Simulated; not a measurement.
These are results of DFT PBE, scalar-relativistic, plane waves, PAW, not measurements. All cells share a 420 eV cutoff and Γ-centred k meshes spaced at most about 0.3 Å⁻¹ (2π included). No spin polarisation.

The zero of energy is the elements' standard structures at the same level; no fitted shifts are applied.

These are static total energies at zero pressure. Kohn–Sham gaps at this level usually fall short of measured ones. The reference form of C is held partly by dispersion forces, which this level lacks.

The competitors are the elements and 5 reference phases of this chemical system (from databases or known types: Si7C, Si7Ge, SiC, SiGe, SiGe2), relaxed at the same level; other known phases may be missing.

**Question.** Propose a crystal containing Si, Ge and C that lies within 0.1 eV/atom of the hull of database phases or under it, with a gap near 2.2 eV.

**Answer.** Si₅GeC₆, space group P3m1 (No. 156), at -0.082 eV/atom against the elements, with a gap of 2.16 eV on its mesh. Si on its first site is surrounded by 4 C at 1.90–1.91 Å; around Si on its second site lie 4 C at 1.91 Å; around Ge lie 4 C at 1.94–2.01 Å; C on its first site is surrounded by 4 Si at 1.91 Å; 8 more sites not described.

```yaml
crystal:
  lattice:
    - [3.11780, 0.00000, 0.00000]
    - [-1.55890, 2.70010, 0.00000]
    - [0.00000, 0.00000, 15.36523]
  atoms:
    - { symbol: Si, position: [0.66667, 0.33333, 0.00528] }
    - { symbol: Si, position: [0.66667, 0.33333, 0.33508] }
    - { symbol: Si, position: [0.66667, 0.33333, 0.66459] }
    - { symbol: Si, position: [0.00000, 0.00000, 0.17021] }
    - { symbol: Si, position: [0.00000, 0.00000, 0.49995] }
    - { symbol: Ge, position: [0.00000, 0.00000, 0.83449] }
    - { symbol: C, position: [0.66667, 0.33333, 0.12952] }
    - { symbol: C, position: [0.66667, 0.33333, 0.45924] }
    - { symbol: C, position: [0.66667, 0.33333, 0.78789] }
    - { symbol: C, position: [0.00000, 0.00000, 0.29437] }
    - { symbol: C, position: [0.00000, 0.00000, 0.62409] }
    - { symbol: C, position: [0.00000, 0.00000, 0.96528] }
```

The lowest competing mixture:

```
phase       space group             source  share of atoms  ΔE_f (eV/atom)
   Ge                 -            element          0.0833         -0.0032
    C                 -            element          0.0833         -0.0002
  SiC  P6_3mc (No. 186)  Materials Project          0.8333          -0.204
```

The lowest database cells of Ge (-0.0032) and C (-0.0002) lie slightly below the reference, hence the non-zero entries.

The candidate lies 88 meV/atom above it. The candidate matches no cell in the subsets of the Crystallography Open Database and the Materials Project at hand. It is metastable at best. Whether it is a true minimum wasn't tested by phonons. The answer needn't be unique; the calculation gave this one.
